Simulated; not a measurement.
Input and output of a band-structure calculation on B4SbAs3, ordered on the zincblende lattice (I-42m) with 8 atoms a cell (PBE). Cell and atoms come from a relaxation with r2SCAN.

Input (YAML):
```yaml
crystal:
  lattice:
    - [-2.451849592, 2.451849592, 4.8959680657]
    - [2.451849592, -2.451849592, 4.8959680657]
    - [2.451849592, 2.451849592, -4.8959680657]
  atoms:
    - { symbol: As, position: [0.25, 0.75, 0.5] }
    - { symbol: B, position: [0.8654731103, 0.3940144881, 0.0] }
    - { symbol: As, position: [0.5, 0.5, 0.0] }
    - { symbol: B, position: [0.1345268897, 0.1345268897, 0.5285413778] }
    - { symbol: As, position: [0.75, 0.25, 0.5] }
    - { symbol: B, position: [0.3940144881, 0.8654731103, 0.0] }
    - { symbol: Sb, position: [0.0, 0.0, 0.0] }
    - { symbol: B, position: [0.6059855119, 0.6059855119, 0.4714586222] }
kpoints:
  mp_grid: { grid: [8, 8, 8] }
  band_path:
    path:
      - [[0.0, 0.0, 0.0], [-1.390794424554e-17, 1.390794424554e-17, 0.5], [0.25, 0.25, 0.25], [3.949497711198e-17, 0.5, -3.949497711198e-17], [0.0, 0.0, 0.0], [0.5, 0.5, -0.5], [0.3126975406641, 0.6873024593359, -0.3126975406641]]
      - [[-0.3126975406641, 0.3126975406641, 0.3126975406641], [0.0, 0.0, 0.0]]
      - [[-1.390794424554e-17, 1.390794424554e-17, 0.5], [-0.1253950813283, 0.1253950813283, 0.5]]
      - [[0.5, 0.5, -0.1253950813283], [0.5, 0.5, -0.5]]
    npoints: 10
hamiltonian:
  xc: pbe
scf:
  occupations: { method: fermi_dirac, width: 0.02 }
  n_extra_bands: 6
output:
  forces: true
  stress: true
  eigenvalues: true
```

Command: `dft run input.yaml --threads 4 --pin off --max-ram 6451MiB --backend cpu --events-out ev --progress --plain --runs-dir out`.

**Question.** It took 4.4 s on 4 threads of AMD EPYC 9R45 96-Core Processor (Zen 5) (shared host), load about 0.5 per core. What peak of host memory did it reach?

**Answer.** About 0.68 GiB.

Abridged output:
```
Pseudopotential: As, paw, valence charge 15, recommended cutoff 420 eV (normal)
Pseudopotential: B, paw, valence charge 3, recommended cutoff 420 eV (normal)
Pseudopotential: Sb, paw, valence charge 15, recommended cutoff 420 eV (normal)
Functional definition: PBE
Crystal: 8 atoms, lattice volume = 117.730 Å³
Basis set: ecut = 420 eV, 2261 PW (Γ)
Bands: 42, of which v1, the nominal top of the filled ones, is band 36 counted from 1 (35 counted from 0)
Symmetry: 8 space group operations
Space group: I-42m (ITA 121)
k-points: 59 of 512 (time reversal used)
SCF converged after 6 iterations
Free energy (F): -21675.698585 eV
Fermi energy:    11.482365 eV
--- Forces (eV/Å), atoms counted from 1 ---
  atom   1  As      0.00000      0.00000      0.00000
  atom   2  B       0.00687    -0.00687      0.02157
  atom   3  As      0.00000      0.00000      0.00000
  atom   4  B       0.00687      0.00687    -0.02157
  atom   5  As      0.00000      0.00000      0.00000
  atom   6  B     -0.00687      0.00687      0.02157
  atom   7  Sb      0.00000      0.00000      0.00000
  atom   8  B     -0.00687    -0.00687    -0.02157
--- Stress (GPa, compression-positive) ---
        1.889097       0.000000       0.000000
        0.000000       1.889097       0.000000
        0.000000       0.000000       1.874905
  P = ⅓ Tr σ = 1.8844 GPa (18.844 kbar)
--- Band table (eV; the first three rows and the last of 59) ---
  k-point 0: bands = […, 5.9922, 7.0422, 7.0422, 10.9213, 10.9647, 10.9647, 12.1472, 12.2903, 14.1352, 14.1352, …]
  k-point 1: bands = […, 6.7261, 6.8766, 7.2536, 9.7672, 10.2342, 10.8607, 12.3453, 13.5045, 14.2872, 14.3038, …]
  k-point 2: bands = […, 7.4491, 7.6573, 8.0635, 8.0814, 8.8814, 10.5249, 12.7612, 14.4417, 14.5184, 14.8747, …]
  k-point 58: bands = […, 7.0659, 7.6256, 8.0363, 8.0363, 8.7610, 8.7610, 12.2183, 12.2183, 12.3951, 12.4000, …]
```

The rows of the band table are 0: (0, 0, 0) = Γ, 1: (0, 0, 1/8), 2: (0, 0, 1/4), 58: (-1/2, -1/2, -1/2) = M.

Levels along the path, in eV from the valence top (v1 is the last filled band, c1 the first empty one):

| point | distance (1/Å) | v2 | v1 | c1 | c2 |
| --- | --- | --- | --- | --- | --- |
| Γ | 0.00 | 0.00 | 0.00 | 1.18 | 1.33 |
| · | 0.45 | -2.08 | -0.44 | 1.80 | 3.48 |
| X | 0.91 | -1.38 | -1.32 | 2.04 | 2.61 |
| · | 1.07 | -1.42 | -1.40 | 2.35 | 2.90 |
| P | 1.23 | -1.44 | -1.44 | 2.78 | 2.78 |
| · | 1.55 | -2.06 | -1.98 | 2.78 | 3.07 |
| N | 1.87 | -2.16 | -1.72 | 2.90 | 3.13 |
| · | 2.23 | -1.41 | -0.58 | 2.44 | 2.59 |
| Γ | 2.58 | 0.00 | 0.00 | 1.18 | 1.33 |
| · | 2.90 | -1.09 | -1.09 | 1.05 | 2.07 |
| M | 3.23 | -2.20 | -2.20 | 1.25 | 1.25 |
| · | 3.47 | -2.17 | -1.96 | 1.07 | 2.02 |
| S | 3.71 | -1.73 | -1.62 | 1.24 | 3.15 |
| S₀ | 3.71 | -1.73 | -1.62 | 1.24 | 3.15 |
| · | 4.03 | -1.89 | -1.72 | 1.94 | 3.10 |
| · | 4.43 | -0.11 | -0.10 | 1.28 | 1.43 |
| Γ | 4.51 | 0.00 | 0.00 | 1.18 | 1.33 |
| X | 4.51 | -1.38 | -1.32 | 2.04 | 2.61 |
| · | 4.58 | -1.40 | -1.39 | 2.07 | 2.65 |
| · | 4.69 | -1.69 | -1.48 | 2.28 | 2.84 |
| R | 4.73 | -1.82 | -1.54 | 2.39 | 2.94 |
| G | 4.73 | -1.82 | -1.54 | 2.39 | 2.94 |
| · | 4.87 | -2.14 | -1.72 | 2.65 | 3.02 |
| · | 5.21 | -2.39 | -2.13 | 1.40 | 1.51 |
| M | 5.41 | -2.20 | -2.20 | 1.25 | 1.25 |

The PBE gap is indirect, 1.03 eV (Γ to Γ–M (0.40 of the way from Γ)), below the direct gap of 1.18 eV at Γ. The gap is the least over the mesh and the extra points. With the atoms held, the mean pressure is +1.88 GPa (compression positive). The largest force is 0.02 eV/Å.

These are computed values for a spin-unpolarised cell that may be hypothetical; none is a measurement.

No spin-orbit coupling is included; it can move band edges with weight on the heavy atoms by tenths of an eV.
